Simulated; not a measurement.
Crystal: MgSe.

```xyz
2
Lattice="4.4903 0.0000 0.0000 -2.2451 3.8887 0.0000 0.0000 0.0000 2.7588" Properties=species:S:1:pos:R:3 pbc="T T T"
Mg    0.0000    0.0000    0.0000
Se    2.2451    1.2962    1.3794
```

The cell was built by a generator and needn't be a form met in nature.

| Item | Value |
| --- | --- |
| Program | unnamed code |
| Task | relaxation of cell and atoms |
| Functional | BLYP |
| Dispersion | D4 |
| Potentials or basis | built-in PAW |
| Cutoff | 420 eV (not typed: the program's choice for these potentials) |
| k mesh | 7 × 7 × 10 |
| Occupations | fermi-dirac, width 0.05 eV |
| Spin | no spin polarisation |

At the start: volume 24.09 Å³/atom.

Task: Where does the relaxation end?

Result: It ends after 12 steps and the volume is 21.14 Å³/atom (-12.2 %); space group P-6m2 (No. 187, to 0.05 Å).

The path:
```tsv
step	energy change (eV)	largest force (eV/Å)	volume (Å³)
1	0.0000	0.0000	48.17
2	-0.1946	0.0000	48.64
3	-0.5184	0.0000	48.61
4	-0.9076	0.0000	47.23
5	-1.2768	0.0000	45.21
6	-1.4428	0.0000	41.44
7	-1.4497	0.0000	41.93
8	-1.4500	0.0000	42.10
9	-1.4591	0.0000	42.10
10	-1.4596	0.0000	42.27
11	-1.4596	0.0000	42.28
12	-1.4596	0.0000	42.28
```

Final structure:
```
Mg Se
1.0
     3.75929    0.00000    0.00000
    -1.87965    3.25564    0.00000
     0.00000    0.00000    3.45480
Mg Se
1 1
Direct
  0.00000 0.00000 0.00000
  0.66667 0.33333 0.50000
```

Caveat: the plane-wave basis is chosen anew once the cell has moved, so the energies of steps on either side of that aren't comparable; the PAW data sets come from PBE, with cores solved anew for the run's functional, which leaves a small shift of forces and pressure.

Run time: the BLYP+D4 cell relaxation behind this (2 atoms in its input) needed 29 s of wall time on 2 threads of Arm Neoverse V2, with a peak memory of 0.35 GiB. Launch command: `dft run input.yaml --threads 2 --pin off --max-ram 5632MiB --backend cpu --events-out ev --progress --plain --runs-dir out`. The host was shared, so the time is rough. The program was a development build.
